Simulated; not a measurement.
Method: DFT PBE, scalar-relativistic, plane waves, PAW. All cells share a 420 eV cutoff and Γ-centred k meshes spaced about 0.3 Å⁻¹ or finer (0.25 for metals, 2π included). No spin polarisation.

Temperature and zero-point effects are left out.

Compare these two cells of Ta2SiO3, each relaxed at this level.

A.

```
CELL_PARAMETERS angstrom
-1.46089 3.54023 3.51041
1.46089 -3.54023 3.51041
1.46089 3.54023 -3.51041
ATOMIC_POSITIONS crystal
Ta 0.68424 0.47166 0.21258
Ta 0.25909 0.47166 0.78742
Si 0.81820 0.81820 0.00000
O 0.37456 0.16543 0.20913
O 0.95630 0.16543 0.79087
O 0.40746 0.90746 0.50000
```

B.

```
CELL_PARAMETERS angstrom
5.01499 0.00000 0.00000
-0.12254 5.05752 0.00000
-0.09162 -0.05485 6.78120
ATOMIC_POSITIONS crystal
Ta 0.72240 0.00923 0.80292
Ta 0.28049 0.50256 0.79876
Ta 0.27760 0.99077 0.19708
Ta 0.71951 0.49744 0.20123
Si 0.50269 0.75104 0.50627
Si 0.49732 0.24896 0.49373
O 0.99536 0.26220 0.73340
O 0.01085 0.76524 0.84424
O 0.49167 0.24894 0.98459
O 0.00464 0.73780 0.26660
O 0.98915 0.23476 0.15576
O 0.50833 0.75106 0.01541
```

Question: Which form is favoured at zero pressure, and by what margin per atom?

Answer: B is lower, by 76 meV/atom. A has space group Imm2 (No. 44), 12.1 Å³/atom and no gap on its mesh; B has space group P-1 (No. 2), 14.3 Å³/atom and no gap. The shortest distance is 2.07 Å (Ta–O) in A and 1.90 Å (Ta–O) in B. B holds Si–Si chains (shortest 2.52 Å); in A the shortest Si–Si distance is 2.92 Å. The lower one is the more open, so pressure narrows the difference. In A, around Ta lie 5 O at 2.07–2.15 Å, 3 Si at 2.73–2.86 Å and 3 Ta at 2.92–3.01 Å; Si has 6 Ta at 2.73–2.86 Å, 6 O at 2.74–2.85 Å, 2 Si at 2.92 Å and 2 O at 3.23 Å; O on a site of symmetry m is surrounded by 3 Ta at 2.07–2.15 Å, 3 O at 2.69–2.74 Å and 3 Si at 2.74–2.85 Å; 1 more site not described. In B, Ta on its first site has 2 O at 1.92–1.94 Å, 1 O at 2.10 Å, 1 O at 2.22 Å and 2 Si at 2.61–2.68 Å; around Si lie 2 Si at 2.52–2.54 Å and 4 Ta at 2.61–2.68 Å; O on its first site has 2 Ta at 1.90–1.92 Å; 3 more sites not described. Both come from trial cells of a structure search.

These runs have no spin–orbit coupling, which can matter for Ta. The zero gap of Imm2 may come from the functional, which often closes small gaps, or the cell may be a true semimetal. Trial moments fell under 0.15 μB along the way in P-1; another start might hold them. With atoms moved at random, A and B came back.

Wall times, where recorded: PBE single point (2 runs, 12 atoms), 63 to 64 s each on one thread; PBE cell relaxation (2 runs, 6 to 12 atoms), 4.2 to 5.8 min each on one thread; PBE phonon run, 9.5 min on 3 threads. They ran on Intel Xeon Platinum 8488C (Sapphire Rapids). Launch command of the longest: `dft run input.yaml --threads 3 --pin off --max-ram 7680MiB --backend cpu --events-out ev --progress --plain --runs-dir out`. Each time covers all that its run computed. The hosts were shared with other jobs. The program was a development build.
